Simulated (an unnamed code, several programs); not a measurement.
Fluorite PtSe2, relaxed with r2SCAN in the unnamed code (plane waves, PAW): space group Fm-3m (No. 225), cubic; a = 6.262 Å in the conventional setting, 20.46 Å³ an atom. Around Pt lie 8 Se at 2.71 Å; around Se lie 4 Pt at 2.71 Å. The cell was then scaled with its shape and fractional coordinates held. These are computed values for a spin-unpolarised cell that may be hypothetical; none is a measurement.

```tsv
V (Å³/atom)	E (meV/atom)
19.233	29.92
19.847	7.05
20.460	0.00
21.688	23.72
```

Q: Pass a cubic E = c₀ + c₁u + c₂u² + c₃u³, with u = V − 20.307 Å³, through these points.

A: c₀ = 0.41, c₁ = -5.507, c₂ = 18.596, c₃ = -1.7289 (meV and Å³).

Q: Where is the minimum, and what bulk modulus follows?

A: dE/du = 0 at u = +0.151, so V₀ = 20.46 Å³. B = V₀ d²E/dV² = 20.46 × (2c₂ + 6c₃u) = 20.46 × 35.623 = 729 meV/Å³, and 1 meV/Å³ is 0.16022 GPa: 117 GPa. A third-order Birch-Murnaghan fit to all five points gives 20.46 Å³ and 115 GPa.

Q: Predict the energy and the pressure at the withheld volume, 21.074 Å³.

A: With u = +0.767: E ≈ 6.35 meV and P = −dE/dV ≈ -3.20 GPa. The run gives 6.27 meV and, from its stress, -3.18 GPa.

Cost: 5 of the runs behind this (r2SCAN single point; inputs of 3 atoms) took 2.6 to 3 s of wall time each (median 2.9 s), on 2 threads of Arm Neoverse V1. Launch command: `dft run input.yaml --threads 2 --pin off --max-ram 2764MiB --backend cpu --events-out ev --progress --plain --runs-dir out`. The hosts were shared, and the unnamed code was a development build.
